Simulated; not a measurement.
N started in the widest void in β-Si3N4, 43 atoms, charge −2 (first site at 0.068, 0.075, 0.448 in fractions of the cell)

All numbers come from an electronic-structure code (PAW, plane waves, no spin–orbit coupling) at the single k point (¼, ¼, ¼) without its symmetry partners. The atoms were relaxed with PBEsol in a fixed cell; other functionals are single points on those atoms unless said otherwise. The valence top and gap of the host come from its small cell on a dense mesh, with the band extrema sought between the mesh points, lined up by the mean potential, PBEsol gap 4.19 eV, HSE06 gap 5.76 eV. The charge correction uses an assumed dielectric constant of 8.

Cell: a = 7.625 Å, b = 7.625 Å, c = 8.731 Å, α = 90.00°, β = 90.00°, γ = 120.00°.

Nearest atoms after relaxation, from the placed atom (for vacancies from the middle of the vacant sites): Si at 1.76 Å, Si at 1.79 Å, N at 2.17 Å, N at 2.46 Å, N at 2.59 Å, N at 2.72 Å, N at 2.81 Å, Si at 2.93 Å.

Chemical potentials μ are those of reference phases of the elements at zero temperature by the same functional (the usual solids, diamond for C, grey Sn, and the molecules H2, N2, O2, F2, Cl2, Br2 and S8).

```tsv
functional	E(defect) − E(host) − Σ nμ + q·E_VBM (eV)	monopole (eV)	alignment (eV)	formation energy at E_F = VBM (eV)	moment (μB)	wall time, shared host
PBEsol	8.71	1.33	-0.33	9.71	1.0	62 s on 7 threads of Neoverse-V2 (relaxation)
HSE06	11.05	1.33	-0.29	12.09	1.0	88 s on 7 threads of Neoverse-V2
```

HSE06 one-electron levels near the gap (the ten most localised at most), from the host's valence top, not corrected for the charge's images:

```tsv
level (eV)	spin	filling	atoms sharing it	element of the atom with most weight
-0.25	down	1.00	8.5	N
-0.11	up	1.00	10.9	N
0.09	down	1.00	7.3	N
0.64	up	1.00	4.2	N
1.02	down	1.00	3.9	N
1.11	up	1.00	3.2	N
4.56	down	0.00	2.6	N
```

All elements are taken at their own reference at once; growth conditions shift these energies, within the limits that competing phases set.

One k point and a cell of this size can leave errors of several tenths of an eV in such numbers.
